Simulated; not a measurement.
These are results of DFT PBE, scalar-relativistic, plane waves, PAW, not measurements. Settings: cutoff 420 eV, Γ-centred meshes spaced at most about 0.3 Å⁻¹, and about 0.25 Å⁻¹ or finer for metals (2π included), Gaussian smearing. Collinear spin in cells that started with moments and kept them past the coarse steps, no spin elsewhere.

These are static total energies at zero pressure. All come from trial cells, and lower structures may exist.

Problem. Order these relaxed structures of CoSi₃Ru₂ by energy, lowest first, with the energy over the lowest of them.
A.

```xyz
6
Lattice="4.0879 0.0000 0.0000 -2.0439 3.5402 0.0000 0.0000 0.0000 5.0606" Properties=species:S:1:pos:R:3 pbc="T T T"
Co    0.0000    0.0000    2.5303
Si    2.0439    1.1801    3.3036
Si    0.0000    0.0000    0.0000
Si    0.0000    2.3601    1.7570
Ru    2.0439    1.1801    0.8452
Ru    0.0000    2.3601    4.2154
```

B.

```xyz
6
Lattice="2.9168 0.0000 0.0000 0.0000 2.9168 0.0000 0.0000 0.0000 8.4969" Properties=species:S:1:pos:R:3 pbc="T T T"
Co    0.0000    0.0000    4.2484
Si    1.4584    1.4584    5.5487
Si    1.4584    1.4584    2.9482
Si    1.4584    1.4584    0.0000
Ru    0.0000    0.0000    7.0195
Ru    0.0000    0.0000    1.4774
```

Solution. B (0 meV/atom), A (59 meV/atom). Forms: B P4/mmm, moments up to 0.0 μB; A P-3m1, moments up to 0.6 μB. Counting Si atoms around Co and Ru (those within 1.25 times the shortest such distance or 1.15 times the sum of covalent radii): B has Co 8, Ru 8; A has Co 8, Ru 8.

Another magnetic order may lie lower. Cells relaxed within their symmetry can be saddle points. Some candidate types were left out of the draw beforehand, so a known form may be missing.

Run times: of two of the runs behind this (PBE cell relaxation; inputs of 6 atoms), the shorter took 4.1 min of wall time and the longer 5 min, on one thread of Intel Xeon at 2.7 GHz. Launch command: `dft run input.yaml --threads 1 --pin off --max-ram 2560MiB --backend cpu --events-out ev --progress --plain --runs-dir out`. The hosts were shared, and the program was a development build.
